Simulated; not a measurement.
Computed with DFT PBE, scalar-relativistic, plane waves, PAW. All cells share a 420 eV cutoff and Γ-centred k meshes spaced about 0.3 Å⁻¹ or finer (0.25 for metals, 2π included). No spin polarisation.

Structures of Bi₂Te₂O, relaxed with PBE:

A.

```
Bi Te O
1.0
     4.22223    0.00000    0.00000
     0.00000    4.22223    0.00000
     0.00000    0.00000   16.42482
Bi Te O
4 4 2
Direct
  0.00000 0.50000 0.64798
  0.50000 0.00000 0.92762
  0.00000 0.50000 0.07238
  0.50000 0.00000 0.35202
  0.00000 0.50000 0.82422
  0.50000 0.00000 0.59280
  0.50000 0.00000 0.17578
  0.00000 0.50000 0.40720
  0.50000 0.50000 0.00000
  0.00000 0.00000 0.00000
```

B.

```
Bi Te O
1.0
     2.05234    1.18492   10.26186
    -2.05234    1.18492   10.26186
     0.00000   -2.36984   10.26186
Bi Te O
2 2 1
Direct
  0.62218 0.62218 0.62218
  0.37782 0.37782 0.37782
  0.77179 0.77179 0.77179
  0.22822 0.22822 0.22822
  0.00000 0.00000 0.00000
```

C.

```
Bi Te O
1.0
    -2.22036    2.22036    8.31212
     2.22036   -2.22036    8.31212
     2.22036    2.22036   -8.31212
Bi Te O
2 2 1
Direct
  0.87510 0.87510 0.00000
  0.12490 0.12490 0.00000
  0.65992 0.65992 0.00000
  0.34008 0.34008 0.00000
  0.00000 0.00000 0.00000
```

With PBE the energies per atom relative to A are: B +84 meV, C +66 meV.

Problem. What do the differences become with r2SCAN (500 eV) at these PBE geometries?

Solution. The order stays A < C < B.

```csv
cell,group,"coarse PBE screen (meV/atom, to 10)","PBE, fine mesh (meV/atom)",r2SCAN at the PBE cell (meV/atom),r2SCAN pressure (GPa),gap PBE (eV),gap r2SCAN (eV)
A,P4/nmm,0,0,0,-1.4,0.49,0.75
B,R-3m,140,84,108,-1.2,0.73,0.97
C,I4/mmm,60,66,81,-1.3,0.37,0.50
```

Energies count from A, gaps are read on the mesh, and pressure is positive in compression.

Weakly bound directions are ill-defined at this level, which has no dispersion term (P4/nmm, R-3m), and this can change margins and order among such cells. These runs have no spin–orbit coupling, which can matter for Bi and Te. Kohn–Sham gaps at this level usually fall short of measured ones. The missing spin–orbit coupling can work the other way here. Small gaps are read on the mesh alone, and bands can cross between its points. With atoms moved at random, A ended within 5 meV/atom of its own energy, in a cell of lower symmetry. With atoms moved at random, C went lower on a coarse mesh, which no converged run confirmed. Other cells relaxed within their symmetry can be saddle points.

Wall time of the runs with 5 to 10 atoms in the input, where recorded: r2SCAN single point (3 runs), 59 to 66 s each; PBE cell relaxation (3 runs), 71 s to 6.1 min each. They ran on one thread of Intel Xeon 6975P-C (Granite Rapids). Launch command: `dft run input.yaml --threads 1 --pin off --max-ram 2560MiB --backend cpu --events-out ev --progress --plain --runs-dir out`. The times give a sense of scale, and aren't a controlled comparison. The hosts were shared, so the times are rough. The program was a development build.
